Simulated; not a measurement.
Method: DFT PBE, scalar-relativistic, plane waves, PAW. Settings: cutoff 420 eV, Γ-centred meshes spaced at most about 0.3 Å⁻¹, and about 0.25 Å⁻¹ or finer for metals (2π included), Gaussian smearing. Spin is collinear in cells that carry moments; the others ran without spin or lost their moments.

All energies are static (0 K, no zero-point motion).

Task: Order these relaxed structures of ZrGa2Te3 by energy, lowest first, with the energy over the lowest of them.
A.
(parallel moments up to 1.1 μB)
Space group P6/mmm (No. 191). a = 6.149 Å, b = 6.149 Å, c = 5.208 Å, α = 90.00°, β = 90.00°, γ = 120.00°
```tsv
atom	site	symmetry	x	y	z
Zr	1a	6/mmm	0.0000	0.0000	0.0000
Ga	2c	-6m2	0.3333	0.6667	0.0000
Te	3g	mmm	0.5000	0.0000	0.5000
```

B.
(no moments)
Space group P6/mmm (No. 191). a = 5.501 Å, b = 5.501 Å, c = 5.956 Å, α = 90.00°, β = 90.00°, γ = 120.00°
```json
{"atom": "Zr", "site": "1a", "symmetry": "6/mmm", "x": "0.0000", "y": "0.0000", "z": "0.0000"}
{"atom": "Ga", "site": "2d", "symmetry": "-6m2", "x": "0.6667", "y": "0.3333", "z": "0.5000"}
{"atom": "Te", "site": "2c", "symmetry": "-6m2", "x": "0.6667", "y": "0.3333", "z": "0.0000"}
{"atom": "Te", "site": "1b", "symmetry": "6/mmm", "x": "0.0000", "y": "0.0000", "z": "0.5000"}
```

C.
(parallel moments up to 0.8 μB)
Space group P-6m2 (No. 187). a = 4.799 Å, b = 4.799 Å, c = 9.874 Å, α = 90.00°, β = 90.00°, γ = 120.00°
```json
{"atom": "Zr", "site": "1e", "symmetry": "-6m2", "x": "0.6667", "y": "0.3333", "z": "0.0000"}
{"atom": "Ga", "site": "2g", "symmetry": "3m.", "x": "0.0000", "y": "0.0000", "z": "0.7737"}
{"atom": "Te", "site": "2h", "symmetry": "3m.", "x": "0.3333", "y": "0.6667", "z": "0.3542"}
{"atom": "Te", "site": "1c", "symmetry": "-6m2", "x": "0.3333", "y": "0.6667", "z": "0.0000"}
```

Result: B (0 meV/atom), C (373 meV/atom), A (870 meV/atom). Counting Te atoms around Ga and Zr (those within 1.25 times the shortest such distance or 1.15 times the sum of covalent radii, 1.27 where that leaves under three; a plus sign parts nearer from farther groups; the shortest distance is added where it exceeds 1.18 times the sum of covalent radii): B has Zr 8, Ga 5; C has Zr 3, Ga 3+3; A has Zr 12 from 4.0 Å, Ga 6 from 3.2 Å. C holds Te–Te pairs (shortest 2.88 Å) (bonds between like non-metal atoms; other contacts aren't counted). All come from invented guesses.

Spin–orbit coupling, which can matter for Te, is left out. Another magnetic order may lie lower. Cells relaxed within their symmetry can be saddle points. Some types were kept out of the candidates beforehand, so the set may lack a known form.
